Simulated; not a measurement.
InP, InAs, InSb: one prototype (4H polytype), with P, As, Sb on the same site. Each was relaxed with r2SCAN in a PAW code, and the gaps are read on those cells (d direct, i indirect). Simulated, non-magnetic, generated structures, which need not be known phases.

| compound | a (Å) | c (Å) | gap, PBE (eV) | gap, r2SCAN (eV) | gap, HSE06 (eV) |
| --- | --- | --- | --- | --- | --- |
| InP | 4.174 | 13.664 | 0.62 d (Γ) | 1.06 d (Γ) | 1.39 d (Γ) |
| InAs | 4.315 | 14.132 | 0 | 0.11 d (Γ) | 0.38 d (Γ) |
| InSb | 4.631 | 15.179 | 0 | 0.04 d (Γ) | 0.26 d (Γ) |

From InP to InAs, a changes by +0.141 Å and the HSE06 gap by -1.01 eV. From InAs to InSb, a changes by +0.316 Å and the HSE06 gap by -0.12 eV.

No spin-orbit coupling is included; it can move band edges with weight on the heavy atoms by tenths of an eV.

Gaps or overlaps of about a tenth of an eV are at the limit of these meshes: between the points read a gap can be smaller or closed.

The meshes of the hybrids are coarse, so their gaps aren't converged to the digits shown.

Run times: 15 timed runs behind this (inputs of 8 atoms) took 15 s to 3.5 min of wall time each (median 37 s), on 2 threads of AMD EPYC 7R13 (Zen 3), plus one NVIDIA H100 GPU for 3 of the runs. The hosts were shared, and the program was a development build.
